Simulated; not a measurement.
# 64-atom supercell of chalcopyrite AgInS2

Wanted: energy, pressure and frontier levels of the defect-free cell (PBEsol, HSE06 and r²SCAN).

All numbers are computed with an electronic-structure code (PAW, plane waves).

## (1) The system as built

64 atoms (16 Ag, 16 In, 32 S); a = 11.606 Å, b = 11.606 Å, c = 11.327 Å, α = 90.00°, β = 90.00°, γ = 90.00°.

Steps to follow: (2) PBEsol single point at the single k point (¼, ¼, ¼), on 1 × NVIDIA GB300 Max-Q with 8 threads of Arm Neoverse-V2; (3) HSE06 single point at the single k point (¼, ¼, ¼), on 1 × NVIDIA GB300 Max-Q with 8 threads of Arm Neoverse-V2; (4) r²SCAN single point at the single k point (¼, ¼, ¼), on 1 × NVIDIA GB300 Max-Q with 8 threads of Arm Neoverse-V2.

## (2) PBEsol on the given atoms

Contents of in.yaml:

```yaml
crystal:
  lattice:
    - [11.606432, -0.000162, -0.000130]
    - [-0.000162, 11.606432, -0.000130]
    - [-0.000123, -0.000123, 11.327390]
  atoms:
    - { symbol: Ag, position: [0.000000, 0.000000, 0.000000] }
    - { symbol: Ag, position: [0.000000, 0.500000, 0.000000] }
    - { symbol: Ag, position: [0.500000, 0.000000, 0.000000] }
    - { symbol: Ag, position: [0.500000, 0.500000, 0.000000] }
    - { symbol: Ag, position: [0.000000, 0.249995, 0.249993] }
    - { symbol: Ag, position: [0.000000, 0.749995, 0.249993] }
    - { symbol: Ag, position: [0.500000, 0.249995, 0.249993] }
    - { symbol: Ag, position: [0.500000, 0.749995, 0.249993] }
    - { symbol: Ag, position: [0.249995, 0.000000, 0.749993] }
    - { symbol: Ag, position: [0.249995, 0.500000, 0.749993] }
    - { symbol: Ag, position: [0.749995, 0.000000, 0.749993] }
    - { symbol: Ag, position: [0.749995, 0.500000, 0.749993] }
    - { symbol: Ag, position: [0.249995, 0.249995, 0.499993] }
    - { symbol: Ag, position: [0.249995, 0.749995, 0.499993] }
    - { symbol: Ag, position: [0.749995, 0.249995, 0.499993] }
    - { symbol: Ag, position: [0.749995, 0.749995, 0.499993] }
    - { symbol: In, position: [0.000000, 0.000000, 0.500001] }
    - { symbol: In, position: [0.000000, 0.500000, 0.500001] }
    - { symbol: In, position: [0.500000, 0.000000, 0.500001] }
    - { symbol: In, position: [0.500000, 0.500000, 0.500001] }
    - { symbol: In, position: [0.249999, 0.000000, 0.250001] }
    - { symbol: In, position: [0.249999, 0.500000, 0.250001] }
    - { symbol: In, position: [0.749999, 0.000000, 0.250001] }
    - { symbol: In, position: [0.749999, 0.500000, 0.250001] }
    - { symbol: In, position: [0.250003, 0.249999, 0.000000] }
    - { symbol: In, position: [0.250003, 0.749999, 0.000000] }
    - { symbol: In, position: [0.750003, 0.249999, 0.000000] }
    - { symbol: In, position: [0.750003, 0.749999, 0.000000] }
    - { symbol: In, position: [0.000000, 0.250003, 0.750001] }
    - { symbol: In, position: [0.000000, 0.750003, 0.750001] }
    - { symbol: In, position: [0.500000, 0.250003, 0.750001] }
    - { symbol: In, position: [0.500000, 0.750003, 0.750001] }
    - { symbol: S, position: [0.127145, 0.125000, 0.125001] }
    - { symbol: S, position: [0.127145, 0.625000, 0.125001] }
    - { symbol: S, position: [0.627145, 0.125000, 0.125001] }
    - { symbol: S, position: [0.627145, 0.625000, 0.125001] }
    - { symbol: S, position: [0.122858, 0.125005, 0.625004] }
    - { symbol: S, position: [0.122858, 0.625005, 0.625004] }
    - { symbol: S, position: [0.622858, 0.125005, 0.625004] }
    - { symbol: S, position: [0.622858, 0.625005, 0.625004] }
    - { symbol: S, position: [0.372858, 0.375005, 0.125004] }
    - { symbol: S, position: [0.372858, 0.875005, 0.125004] }
    - { symbol: S, position: [0.872858, 0.375005, 0.125004] }
    - { symbol: S, position: [0.872858, 0.875005, 0.125004] }
    - { symbol: S, position: [0.375005, 0.122858, 0.375004] }
    - { symbol: S, position: [0.375005, 0.622858, 0.375004] }
    - { symbol: S, position: [0.875005, 0.122858, 0.375004] }
    - { symbol: S, position: [0.875005, 0.622858, 0.375004] }
    - { symbol: S, position: [0.125000, 0.377145, 0.375001] }
    - { symbol: S, position: [0.125000, 0.877145, 0.375001] }
    - { symbol: S, position: [0.625000, 0.377145, 0.375001] }
    - { symbol: S, position: [0.625000, 0.877145, 0.375001] }
    - { symbol: S, position: [0.125005, 0.372858, 0.875004] }
    - { symbol: S, position: [0.125005, 0.872858, 0.875004] }
    - { symbol: S, position: [0.625005, 0.372858, 0.875004] }
    - { symbol: S, position: [0.625005, 0.872858, 0.875004] }
    - { symbol: S, position: [0.377145, 0.375000, 0.625001] }
    - { symbol: S, position: [0.377145, 0.875000, 0.625001] }
    - { symbol: S, position: [0.877145, 0.375000, 0.625001] }
    - { symbol: S, position: [0.877145, 0.875000, 0.625001] }
    - { symbol: S, position: [0.375000, 0.127145, 0.875001] }
    - { symbol: S, position: [0.375000, 0.627145, 0.875001] }
    - { symbol: S, position: [0.875000, 0.127145, 0.875001] }
    - { symbol: S, position: [0.875000, 0.627145, 0.875001] }
  symmetry: { detect: false }
kpoints:
  mp_grid: { grid: [1, 1, 1], shift: [0.25, 0.25, 0.25] }
hamiltonian:
  xc: pbesol
scf:
  occupations: { method: fermi_dirac, width: 0.01 }
output:
  forces: true
  eigenvalues: true
  stress: true
  populations: true
  eigenstates: { kpoints: [[0.25, 0.25, 0.25]], e_range: [-6.0, 6.0], localisation: true }
```

Command:

```
dft run in.yaml --threads 8 --pin off --max-ram 118750MiB --runs-dir r --events-out ev --progress --plain --backend cuda --devices 0,
```

The log of this run was not kept. Its report gave:

| item | value |
| --- | --- |
| plane waves | 29797 |
| k points | 1 |
| bands | 423 |
| electrons | 704 |
| SCF iterations | 8 |
| free energy (eV) | -237106.5189 |
| E at zero smearing (eV) | -237106.5189 |
| Fermi energy (eV) | 7.788 |
| largest force (eV/Å) | 0.063 on atom 13 |
| pressure (GPa) | 0.02 |

It took 8.3 s on 1 × NVIDIA GB300 Max-Q with 8 threads of Arm Neoverse-V2, shared host; peak host memory 3.3 GiB.

At the single k point (¼, ¼, ¼) the filled levels end at 7.157 eV and the empty ones begin at 8.420 eV, a spacing of 1.26 eV.

The states next to the gap (eigenstates.tsv), from the top filled level:

```csv
level (eV),spin,filling,atoms sharing it,main element,its share,largest atom
-0.30,both,2.00,50.4,S,0.55,–
-0.30,both,2.00,50.4,S,0.55,–
-0.29,both,2.00,51.1,S,0.58,–
-0.27,both,2.00,47.6,S,0.58,–
-0.27,both,2.00,47.6,S,0.58,–
-0.13,both,2.00,53.4,S,0.61,–
0.00,both,2.00,51.3,S,0.60,–
1.26,both,0.00,62.9,S,0.53,–
```

## (3) HSE06 on the same atoms

Changes to in.yaml since step 2:

```diff
@@ -74,3 +74,3 @@
 hamiltonian:
-  xc: pbesol
+  xc: hse06
 scf:
@@ -80,3 +80,2 @@
   eigenvalues: true
-  stress: true
   populations: true
```

Command:

```
dft run in.yaml --threads 8 --pin off --max-ram 118750MiB --runs-dir r --events-out ev --progress --plain --backend cuda --devices 0,
```

The log of this run was not kept. Its report gave:

| item | value |
| --- | --- |
| plane waves | 29797 |
| k points | 1 |
| bands | 423 |
| electrons | 704 |
| SCF iterations | 21 |
| outer exchange loops | 3 |
| free energy (eV) | -240044.1807 |
| E at zero smearing (eV) | -240044.1807 |
| Fermi energy (eV) | 7.738 |
| largest force (eV/Å) | 0.455 on atom 37 |

Wall time 59 s (1 × NVIDIA GB300 Max-Q with 8 threads of Arm Neoverse-V2, shared host); peak host memory 5.1 GiB.

At the single k point (¼, ¼, ¼) the filled levels end at 6.567 eV and the empty ones begin at 8.908 eV, a spacing of 2.34 eV.

Frontier states and how far they spread:

```
level (eV)  spin  filling  atoms sharing it  main element  its share  largest atom
     -0.32  both     2.00              51.2             S       0.59             –
     -0.32  both     2.00              51.2             S       0.59             –
     -0.32  both     2.00              52.2             S       0.62             –
     -0.30  both     2.00              47.8             S       0.62             –
     -0.30  both     2.00              47.8             S       0.62             –
     -0.12  both     2.00              53.6             S       0.64             –
      0.00  both     2.00              51.5             S       0.64             –
      2.34  both     0.00              62.1             S       0.51             –
```

## (4) r²SCAN single point

Changes to in.yaml since step 3:

```diff
@@ -74,3 +74,3 @@
 hamiltonian:
-  xc: hse06
+  xc: r2scan
 scf:
```

Command:

```
dft run in.yaml --threads 8 --pin off --max-ram 118750MiB --runs-dir r --events-out ev --progress --plain --backend cuda --devices 0,
```

The log of this run was not kept. Its report gave:

```csv
item,value
plane waves,38757
k points,1
bands,423
electrons,704
SCF iterations,8
free energy (eV),-240474.7472
E at zero smearing (eV),-240474.7472
Fermi energy (eV),7.892
largest force (eV/Å),0.313 on atom 37
```

It took 13 s on 1 × NVIDIA GB300 Max-Q with 8 threads of Arm Neoverse-V2, shared host; peak host memory 5.4 GiB.

Spacing of the frontier levels at the single k point (¼, ¼, ¼): 1.68 eV (7.052 to 8.732 eV).

The states next to the gap (eigenstates.tsv), from the top filled level:

```
level (eV)  spin  filling  atoms sharing it  main element  its share  largest atom
     -0.29  both     2.00              50.8             S       0.57             –
     -0.29  both     2.00              49.1             S       0.54             –
     -0.29  both     2.00              49.1             S       0.54             –
     -0.27  both     2.00              46.8             S       0.57             –
     -0.27  both     2.00              46.8             S       0.57             –
     -0.13  both     2.00              53.1             S       0.60             –
      0.00  both     2.00              50.9             S       0.59             –
      1.68  both     0.00              62.4             S       0.51             –
```

## (5) Results

| level | time | top filled to lowest empty (eV) | energy (eV/atom) | pressure (GPa) |
| --- | --- | --- | --- | --- |
| PBEsol | 8.3 s (GPU) | 1.26 | -3704.7894 | 0.02 |
| HSE06 | 59 s (GPU) | 2.34 | -3750.6903 | - |
| r²SCAN | 13 s (GPU) | 1.68 | -3757.4179 | - |

At the same k points, PBEsol gives a spacing 1.08 eV smaller and r²SCAN gives a spacing 0.66 eV smaller than the 2.34 eV of HSE06. The price of HSE06 is about 7.1 times the time of PBEsol here. With one k point the spacing samples only the states that fold onto it, so it can exceed the gap over the zone.
